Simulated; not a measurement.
A plane-wave DFT run (scalar-relativistic PAW potentials unless the input names others): input and command.

```yaml
crystal:
  lattice:
    - [3.328326741, -2.5199455811, 0.0022178151]
    - [3.328326741, 2.5199455811, 0.0022178151]
    - [-1.5136921399, 0.0, 4.8116598137]
  atoms:
    - { symbol: Ba, position: [0.737533609, 0.262466391, 0.0] }
    - { symbol: Mg, position: [0.2571785138, 0.7428214862, 0.5] }
    - { symbol: H, position: [0.3108349423, 0.2413895946, 0.4613816073] }
    - { symbol: H, position: [0.7586104054, 0.6891650577, 0.5386183927] }
    - { symbol: H, position: [0.3084977258, 0.9076352434, 0.8728657925] }
    - { symbol: H, position: [0.0923647566, 0.6915022742, 0.1271342075] }
basis:
  ecutwfc: 420
kpoints:
  mp_grid: { grid: [8, 8, 6] }
hamiltonian:
  xc: pbesol
scf:
  occupations: { method: fermi_dirac, width: 0.3 }
  n_extra_bands: 0
  max_iter: 60
output:
  forces: true
  eigenvalues: true
  stress: true
```

```bash
dft run input.yaml --threads 1 --pin off --max-ram 2560MiB --backend cpu --events-out ev --progress --plain --runs-dir out
```

Problem. What will the program do with this input?

Solution. The program refuses it, because of too few bands (scf.n_extra_bands: not typed → 0). Also changed, but not at fault: scf.occupations: {"method": "gaussian", "width": 0.02} → {"method": "fermi_dirac", "width": 0.3}. With the sound run's settings it is accepted.

Abridged log:
```
Error: inconsistent input (scf.n_extra_bands, scf.occupations.method): n_bands = 12 leaves no empty band above the 12 bands per channel that the deck's 24 electrons occupy, and the occupations search for the Fermi level (a smearing at a finite width, or tetrahedra): a level found among occupied bands alone can fill a metal as an insulator; raise scf.n_extra_bands until at least 13 bands are solved (omitted, it auto-derives to 20) (see scf.n_extra_bands in the input reference)
```